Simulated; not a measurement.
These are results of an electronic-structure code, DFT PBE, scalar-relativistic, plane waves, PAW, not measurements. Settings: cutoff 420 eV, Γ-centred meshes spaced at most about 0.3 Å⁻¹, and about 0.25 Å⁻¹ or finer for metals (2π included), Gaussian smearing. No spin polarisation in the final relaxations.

Formation energies are uncorrected and refer to the elements' standard structures at the same level. The references include crystalline Hg.

A relaxed structure of LaHg has 34.57 Å³/atom, −0.25 eV/atom against the elements, no gap on its mesh:

```xyz
2
Lattice="0.0000 3.2575 3.2575 3.2575 0.0000 3.2575 3.2575 3.2575 0.0000" Properties=species:S:1:pos:R:3 pbc="T T T"
La    3.2575    3.2575    3.2575
Hg    0.0000    0.0000    0.0000
```

Question: Predict cell, energy and gap of CaHg with the same space group and Wyckoff sites.

Answer: CaHg has a = 6.332 Å: 31.73 Å³/atom, −0.43 eV/atom against the elements, no gap on its mesh. The volume per atom changes by -8.2 % and the formation energy by -0.18 eV/atom (from unrounded values). Covalent radii: La 2.07 Å, Ca 1.76 Å; electronegativities 1.10 and 1.00. The cell follows the size of the atom. Around Ca lie 6 Hg at 3.17 Å; around Hg lie 6 Ca at 3.17 Å.

```xyz
2
Lattice="0.0000 3.1660 3.1660 3.1660 0.0000 3.1660 3.1660 3.1660 0.0000" Properties=species:S:1:pos:R:3 pbc="T T T"
Ca    3.1660    3.1660    3.1660
Hg    0.0000    0.0000    0.0000
```

The two cells were relaxed from separate starts that ended on the same group and sites; neither need be the stable form of its compound. These runs have no spin–orbit coupling, which can matter for Hg. A magnetic state wasn't ruled out in cells without spin, among them LaHg Fm-3m. Cells relaxed within their symmetry can be saddle points.

Time and hardware: of two of the runs behind this (PBE cell relaxation; inputs of 2 atoms), the shorter took 12 s of wall time and the longer 13 s, on one thread of AMD EPYC 9R14 (Zen 4) or Intel Xeon Platinum 8488C (Sapphire Rapids). Launch command: `dft run input.yaml --threads 1 --pin off --max-ram 2048MiB --backend cpu --events-out ev --progress --plain --runs-dir out`. The hosts were shared, and the program was a development build.
